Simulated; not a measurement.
# LaS (Pm-3m): compression over a wide range

One table from this session's results is given with a row withheld; the runs are named, their logs left out.

Computed with an electronic-structure code (DFT PBE, scalar-relativistic, plane waves, PAW, unless a step's input says otherwise).

## The structure to begin with

It takes space group Pm-3m (No. 221, cubic). Conventional cell: a = 3.577 Å, b = 3.577 Å, c = 3.577 Å, α = 90.00°, β = 90.00°, γ = 90.00°. La (site symmetry m-3m) is surrounded by 8 S at 3.10 Å. S (site symmetry m-3m) is surrounded by 8 La at 3.10 Å.

Structure file:

```xyz
2
Lattice="3.5767 0.0000 0.0000 0.0000 3.5767 0.0000 0.0000 0.0000 3.5767" Properties=species:S:1:pos:R:3 pbc="T T T"
La    0.0000    0.0000    0.0000
S     1.7884    1.7884    1.7884
```

This cell comes from an earlier session at PBE: 22.879 Å³/atom at -0.01 GPa, on a 12×12×12 mesh.

The first run:

The input, input.yaml:

```yaml
crystal:
  lattice:
    - [3.5283985935, 0.0, 0.0]
    - [0.0, 3.5283985935, 0.0]
    - [0.0, 0.0, 3.5283985935]
  atoms:
    - { symbol: La, position: [0.0, 0.0, 0.0] }
    - { symbol: S, position: [0.5, 0.5, 0.5] }
basis:
  ecutwfc: 420
  ecutrho_ratio: 4
kpoints:
  mp_grid: { grid: [12, 12, 12] }
hamiltonian:
  xc: pbe
scf:
  occupations: { method: gaussian, width: 0.05 }
output:
  forces: true
  stress: true
  eigenvalues: true
```

Command:

```sh
> dft run input.yaml --threads 1 --pin off --max-ram 2560MiB --backend cpu --events-out ev --progress --plain --runs-dir out
```

Steps of the session up to this table: Volume × 0.96; Volume × 1.04; Volume × 0.92; Volume × 0.88; Volume × 0.84; Volume × 0.8; Volume × 0.76; Volume × 0.72.

One table of the session follows, with a row left open; its other results are not shown here.

| volume (Å³/atom) | energy above the lowest (meV/atom) | pressure (GPa) |
| --- | --- | --- |
| 16.473 | 773.8 | 51.0 |
| 17.388 | 520.1 | 38.3 |
| 18.303 | 331.6 | 28.0 |
| 19.218 | 195.8 | 19.8 |
| 20.133 | ? | ? |
| 21.048 | 42.8 | 7.9 |
| 21.964 | 9.4 | 3.5 |
| 22.879 | 0.0 | 0.0 |
| 23.794 | 8.5 | -2.8 |

Q: Estimate the row for volume (Å³/atom) = 20.133 from the others.

Worked estimate for «energy above the lowest (meV/atom)». A straight line through the neighbours (19.218, 195.8) and (21.048, 42.8) gives 195.8 + (42.8 − 195.8) × (20.133 − 19.218) / (21.048 − 19.218) = 119.3; a parabola fitted to 4 rows on both sides gives 102.2.

As computed: energy above the lowest (meV/atom): 102.3; pressure (GPa): 13.2. In «energy above the lowest (meV/atom)» the line misses by +17.0 and the parabola by -0.1.

Limits of these values: The k mesh is not the same at all volumes. Other structures may be lower in enthalpy at these pressures.

Time and hardware: 9 of the runs behind this (PBE single point; inputs of 2 atoms) needed 1.9 to 2.6 s of wall time each (median 2.3 s), on one thread of AMD EPYC 7R13 (Zen 3). The hosts were shared, and the program was a development build.
